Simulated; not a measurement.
# A trial form of Ga4As3P

The calculation used DFT PBE, scalar-relativistic, plane waves, PAW. Cutoff 420 eV, Gaussian smearing, Γ-centred meshes. Cell and atoms relax first on a coarse mesh, the cell is then made exact in the group found at 0.06 to 0.08 Å, and last on a converged mesh; the steps can't lower the symmetry of their start. No spin polarisation.

This trial cell of Ga4As3P was written down by chemical analogy (Pmn2_1, No. 31). Its size is a guess.

```cif
data_structure
_symmetry_space_group_name_H-M 'Pmn2_1'
_symmetry_Int_Tables_number 31
_cell_length_a 7.9200
_cell_length_b 6.8600
_cell_length_c 6.4700
_cell_angle_alpha 90.000
_cell_angle_beta 90.000
_cell_angle_gamma 90.000
_cell_volume 351.52
loop_
_atom_site_label
_atom_site_type_symbol
_atom_site_symmetry_multiplicity
_atom_site_Wyckoff_symbol
_atom_site_fract_x
_atom_site_fract_y
_atom_site_fract_z
_atom_site_occupancy
Ga1 Ga 2 a 0.00000 0.83330 0.37500 1
Ga2 Ga 2 a 0.50000 0.83330 0.37500 1
Ga3 Ga 4 b 0.75000 0.33330 0.37500 1
P1 P 2 a 0.50000 0.16670 0.50000 1
As1 As 4 b 0.25000 0.66670 0.50000 1
As2 As 2 a 0.00000 0.16670 0.50000 1
```

The zero of energy is the elements' standard structures at the same level; no fitted shifts are applied. The references include black phosphorus.

Question: What does it relax into?

Answer: The symmetry stays Pmn2_1 (No. 31). The volume per atom grows by 4.4 %, from 22.0 to 22.9 Å³. The shortest distance goes from 2.43 Å (Ga–As and Ga–P) to 2.39 Å (Ga–P). Conventional cell: a = 8.013 Å, b = 6.938 Å, c = 6.602 Å. Ga on a site of symmetry m is surrounded by 1 P at 2.40 Å and 3 As at 2.47–2.48 Å; around Ga on a second site of symmetry m lie 1 P at 2.39 Å and 3 As at 2.48–2.49 Å; Ga on a site of symmetry 1 has 1 P at 2.39 Å and 3 As at 2.48–2.49 Å; around P lie 4 Ga at 2.39–2.40 Å; As on a site of symmetry 1 is surrounded by 4 Ga at 2.47–2.49 Å; 1 more site not described.

```cif
data_structure
_symmetry_space_group_name_H-M 'Pmn2_1'
_symmetry_Int_Tables_number 31
_cell_length_a 8.0127
_cell_length_b 6.9380
_cell_length_c 6.6025
_cell_angle_alpha 90.000
_cell_angle_beta 90.000
_cell_angle_gamma 90.000
_cell_volume 367.05
loop_
_atom_site_label
_atom_site_type_symbol
_atom_site_symmetry_multiplicity
_atom_site_Wyckoff_symbol
_atom_site_fract_x
_atom_site_fract_y
_atom_site_fract_z
_atom_site_occupancy
Ga1 Ga 2 a 0.00000 0.83114 0.36434 1
Ga2 Ga 2 a 0.50000 0.84372 0.37813 1
Ga3 Ga 4 b 0.74387 0.33005 0.37789 1
P1 P 2 a 0.50000 0.16808 0.50029 1
As1 As 4 b 0.25055 0.66809 0.50049 1
As2 As 2 a 0.00000 0.16407 0.50050 1
```

Question: How does it come out in energy, and is it a metal?

Answer: The energy over the elements is −0.358 eV/atom. The gap on the 6×6×6 mesh of the 16-atom cell is 0.51 eV.

Whether it is stable depends on the other phases of the system, which aren't compared here.

The last run used Gaussian smearing of 0.02 eV. Kohn–Sham gaps at this level usually fall short of measured ones. The reference forms of As and P are held partly by dispersion forces, which this level lacks. A structure relaxed within its symmetry needn't be a true minimum.

Of two of the runs behind this (PBE cell relaxation; inputs of 16 atoms), the shorter needed 2.4 min of wall time and the longer 2.9 min, on 1 to 4 threads of Intel Xeon Platinum 8259CL (Skylake/Cascade Lake). Launch command of the longer: `dft run input.yaml --threads 4 --pin off --max-ram 10240MiB --backend cpu --events-out ev --progress --plain --runs-dir out`. The hosts were shared, so the times are rough. The program was a development build.
